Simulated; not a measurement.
This is a relaxation of cell and atoms with a plane-wave code on antiperovskite Ba3PbO; the level of theory is PBEsol. It starts from the PBE relaxation's end cell.

Input (YAML):
```yaml
crystal:
  lattice:
    - [5.5144668591, 0.0, 0.0]
    - [0.0, 5.5144668591, 0.0]
    - [0.0, 0.0, 5.5144668591]
  atoms:
    - { symbol: Pb, position: [0.0, 0.0, 0.0] }
    - { symbol: O, position: [0.5, 0.5, 0.5] }
    - { symbol: Ba, position: [0.5, 0.5, 0.0] }
    - { symbol: Ba, position: [0.5, 0.0, 0.5] }
    - { symbol: Ba, position: [0.0, 0.5, 0.5] }
kpoints:
  mp_grid: { grid: [4, 4, 4] }
hamiltonian:
  xc: pbesol
scf:
  occupations: { method: fermi_dirac, width: 0.02 }
relax:
  f_tol: 0.005
  cell: {}
```

Run as `dft run input.yaml --threads 2 --pin off --max-ram 20275MiB --backend cpu --events-out ev --progress --plain --runs-dir out`. It took 6.4 s on 2 threads of AMD EPYC 7R13 Processor (Zen 3), with other jobs on the host, load about 2.2 per core; peak host memory 0.66 GiB.

Question: What does the program print?

Answer: Abridged output:
```
Pseudopotential: Pb, paw, valence charge 14, recommended cutoff 420 eV (normal)
Pseudopotential: O, paw, valence charge 6, recommended cutoff 420 eV (normal)
Pseudopotential: Ba, paw, valence charge 10, recommended cutoff 420 eV (normal)
Functional definition: PBEsol
Crystal: 5 atoms, lattice volume = 167.691 Å³
Basis set: ecut = 420 eV, 3239 PW (Γ)
Bands: 30, of which v1, the nominal top of the filled ones, is band 25 counted from 1 (24 counted from 0)
Symmetry: 48 space group operations
Space group: Pm-3m (ITA 221)
k-points: 10 of 64
relax step 1: F+E_penalty+E_count = -29908.23849908 eV  P = -2.001 GPa  Ω = 167.691 Å³
relax step 2: F+E_penalty+E_count = -29908.29633601 eV  P = +0.838 GPa  Ω = 155.525 Å³
relax step 3: F+E_penalty+E_count = -29908.30241482 eV  P = -0.075 GPa  Ω = 158.928 Å³
relax step 4: F+E_penalty+E_count = -29908.30263688 eV  P = -0.002 GPa  Ω = 158.643 Å³
relax step 5: F+E_penalty+E_count = -29908.29917187 eV  P = -0.044 GPa  Ω = 158.643 Å³  (SCF on a basis re-selected at this cell)
SCF converged after 6 iterations
Free energy (F): -29908.299172 eV
Internal energy: -29908.297966 eV  (E = F + TS)
E sigma→0 (E₀):  -29908.298569 eV
Entropy (-TS):   -0.001206 eV (-0.241 meV/atom)
Fermi energy:    9.752792 eV
--- Stress (GPa, compression-positive) ---
       -0.043638       0.000000       0.000000
        0.000000      -0.043638       0.000000
        0.000000       0.000000      -0.043638
  P = ⅓ Tr σ = -0.0436 GPa (-0.436 kbar)
--- Relaxed structure (4 steps of the walk, 4 accepted, 1 SCFs on fresh bases) ---
  F+E_penalty+E_count = -29908.29917187 eV
  cell:  # Å, volume = 158.6426 Å³
    - [5.413439, 0.000000, 0.000000]
    - [0.000000, 5.413439, 0.000000]
    - [0.000000, 0.000000, 5.413439]
  atoms:
    - { symbol: Pb, position: [0.000000, 0.000000, 0.000000] }
    - { symbol: O, position: [0.500000, 0.500000, 0.500000] }
    - { symbol: Ba, position: [0.500000, 0.500000, 0.000000] }
    - { symbol: Ba, position: [0.500000, 0.000000, 0.500000] }
    - { symbol: Ba, position: [0.000000, 0.500000, 0.500000] }
```
The trailing digits, and the zero of the energies, depend on the potentials and thresholds.

The walk took 4 steps, besides SCFs solved again on a fresh basis, and changed the volume by -5.4 %. The last SCF, on a fresh basis, lies 12.1 meV an atom below the first. Final cell: space group Pm-3m (No. 221), cubic; a = 5.413 Å in the conventional setting, 31.73 Å³ an atom. Pb has 12 Ba at 3.83 Å; O has 6 Ba at 2.71 Å; Ba has 2 O at 2.71 Å and 4 Pb at 3.83 Å.

All values are calculated for a non-magnetic cell, which may be hypothetical.
